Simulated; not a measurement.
Notes on TiS₂

```yaml
crystal:
  lattice:
    - [0.00000, 2.88133, 2.88133]
    - [2.88133, 0.00000, 2.88133]
    - [2.88133, 2.88133, 0.00000]
  atoms:
    - { symbol: S, position: [0.25000, 0.25000, 0.25000] }
    - { symbol: S, position: [0.75000, 0.75000, 0.75000] }
    - { symbol: Ti, position: [0.00000, 0.00000, 0.00000] }
```

The numbers come from plane-wave PAW DFT: PBE, no spin polarisation, 420 eV, 10×10×10 Γ-centred k points, fermi-dirac occupations (width 0.0221 eV). Nothing was relaxed.

Q: Is it stable against the elements?

A: -0.78 eV an atom against the elements' usual phases (free molecules for gases, crystals otherwise, with no correction for O₂ or N₂), so it is bound against them; other compounds may still compete. Relaxing would lower it.

Q: Metal or insulator?

A: It is a metal, with about 3.4 states/eV a cell as the mean within 0.25 eV of the Fermi level, mostly Ti d (82 %).

Q: What do density and ELF say about some of the short contacts?

A: S–Ti at 2.50 Å: least valence density 0.40 e/Å³ and ELF 0.27 there. S–S at 2.88 Å: least valence density 0.24 e/Å³ and ELF 0.21 there. These are pseudo-fields; inside the PAW spheres they differ from the all-electron ones.

Q: Which element gives electrons and which takes them?

A: Bader charges in e: Ti +1.67, S -0.84. In the mean Ti gives up most and S takes most.

Origin: a known structure type with other elements, at an estimated volume, so it need not be a known compound. Caveats: many states at the Fermi level without spin polarisation, so a magnetic state may lie lower; atoms or cell far from equilibrium.

The run behind this (3 atoms in its input) took 18 s (wall time) on one thread (processor not recorded). The program was a development build.
